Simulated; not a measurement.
CuO:

```
CELL_PARAMETERS angstrom
3.28802 0.00000 0.00000
-1.64401 2.84751 0.00000
0.00000 0.00000 5.38502
ATOMIC_POSITIONS crystal
Cu 0.66667 0.33333 0.00000
Cu 0.33333 0.66667 0.50000
O 0.66667 0.33333 0.62520
O 0.33333 0.66667 0.12520
```

Measurements of this composition are mostly on another form, of space group No. 15.

* Program: an electronic-structure code
* Task: relaxation of cell and atoms
* Functional: BLYP
* Dispersion: D3(BJ)
* Potentials or basis: built-in PAW
* Cutoff: 420 eV (not typed: the program's choice for these potentials)
* k mesh: 9 × 9 × 5
* Occupations: fermi-dirac, width 0.05 eV
* Spin: no spin polarisation

At the start: volume 12.60 Å³/atom.

Problem. Where does the relaxation end?

Solution. It ends after 10 steps and the volume is 11.34 Å³/atom (-10.0 %); space group P6_3mc (No. 186, to 0.05 Å).

Step by step:
```
step  energy change (eV)  largest force (eV/Å)  volume (Å³)
   1              0.0000                0.0821        50.42
   2             -0.1433                0.1086        48.09
   3             -0.2115                0.1664        45.29
   4             -0.2142                0.1342        45.60
   5             -0.2202                0.0512        45.50
   6             -0.2204                0.0099        45.55
   7             -0.2204                0.0001        45.55
   8             -0.2061                0.0002        45.55
   9             -0.2074                0.0003        45.36
  10             -0.2064                0.0000        45.36
```

Final structure:
```yaml
crystal:
  lattice:
    - [3.11828, 0.00000, 0.00000]
    - [-1.55914, 2.70051, 0.00000]
    - [0.00000, 0.00000, 5.38708]
  atoms:
    - { symbol: Cu, position: [0.66667, 0.33333, 0.99027] }
    - { symbol: Cu, position: [0.33333, 0.66667, 0.49027] }
    - { symbol: O, position: [0.66667, 0.33333, 0.63493] }
    - { symbol: O, position: [0.33333, 0.66667, 0.13493] }
```

Caveat: the plane-wave basis is chosen anew once the cell has moved, so the energies of steps on either side of that aren't comparable; the pressure holds a Pulay correction of +0.8 GPa for the finite cutoff; the run has no spin polarisation; pairwise dispersion overbinds metals, which lowers pressure and volume; the PAW data sets come from PBE, with cores solved anew for the run's functional, which leaves a small shift of forces and pressure.

The BLYP+D3(BJ) cell relaxation behind this (4 atoms in its input) took 31 s on 2 threads of Arm Neoverse V1, with a peak memory of 0.34 GiB. The command was `dft run input.yaml --threads 2 --pin off --max-ram 5632MiB --backend cpu --events-out ev --progress --plain --runs-dir out`. The host was shared, and the program was a development build.
